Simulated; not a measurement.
Computed with DFT PBE, scalar-relativistic, plane waves, PAW. The screen uses 420 eV, coarse Γ-centred meshes (up to 0.6 Å⁻¹ on the start cell), Gaussian smearing of 0.15 eV, tolerances of 0.08 eV/Å and 0.8 GPa and 16 steps at most, with the symmetry of each start kept. No spin polarisation. Energies are free energies per atom, good to about 0.1 eV/atom between metallic cells, end volumes are rough, and groups of ends are read at 0.1 Å.

The elements of ZnCd3Se3S can share one set of fixed sites in P6/mmm (No. 191) in more than one way. Two unrelaxed cells with guessed sizes:

First order: Zn on 1a; Cd on 3g; Se on 3f; S on 1b.

```
Zn Cd Se S
1.0
     6.15412    0.00000    0.00000
    -3.07706    5.32963    0.00000
     0.00000    0.00000    6.35148
Zn Cd Se S
1 3 3 1
Direct
  0.00000 0.00000 0.00000
  0.50000 0.00000 0.50000
  0.00000 0.50000 0.50000
  0.50000 0.50000 0.50000
  0.50000 0.00000 0.00000
  0.00000 0.50000 0.00000
  0.50000 0.50000 0.00000
  0.00000 0.00000 0.50000
```

Second order: Zn on 1b; Cd on 3g; Se on 3f; S on 1a.

```
Zn Cd Se S
1.0
     5.11684    0.00000    0.00000
    -2.55842    4.43131    0.00000
     0.00000    0.00000    9.26650
Zn Cd Se S
1 3 3 1
Direct
  0.00000 0.00000 0.50000
  0.50000 0.00000 0.50000
  0.00000 0.50000 0.50000
  0.50000 0.50000 0.50000
  0.50000 0.00000 0.00000
  0.00000 0.50000 0.00000
  0.50000 0.50000 0.00000
  0.00000 0.00000 0.00000
```

**Question.** Which choice of sites is favoured after relaxing, and by what margin per atom?

**Answer.** The first ends lower, by about 0.36 eV/atom. Both keep their space group. The first ends at 21.1 Å³/atom with a = 5.937 Å, c = 5.529 Å. Zn has 2 S at 2.76 Å and 6 Se at 2.97 Å; Cd has 2 Se at 2.76 Å, 2 S at 2.97 Å and 4 Cd at 2.97 Å; around Se lie 2 Cd at 2.76 Å, 2 Zn at 2.97 Å and 4 Se at 2.97 Å; S has 2 Zn at 2.76 Å and 6 Cd at 2.97 Å. The second ends at 22.0 Å³/atom with a = 5.693 Å, c = 6.261 Å. Zn is surrounded by 6 Cd at 2.85 Å and 2 S at 3.13 Å; Cd is surrounded by 4 Cd at 2.85 Å, 2 Zn at 2.85 Å and 2 Se at 3.13 Å; around Se lie 4 Se at 2.85 Å, 2 S at 2.85 Å and 2 Cd at 3.13 Å; S is surrounded by 6 Se at 2.85 Å and 2 Zn at 3.13 Å. The lowest end of the whole screen lies 0.46 eV/atom under the better of the two.

Both are trial structures, held by their symmetry.

Time and hardware: of two of the runs behind this (PBE cell relaxation; inputs of 8 atoms), the shorter needed 30 s of wall time and the longer 97 s, on one thread of Intel Xeon Platinum 8259CL (Skylake/Cascade Lake). Launch command: `dft run input.yaml --threads 1 --pin off --max-ram 2560MiB --backend cpu --events-out ev --progress --plain --runs-dir out`. The hosts were shared, and the program was a development build.
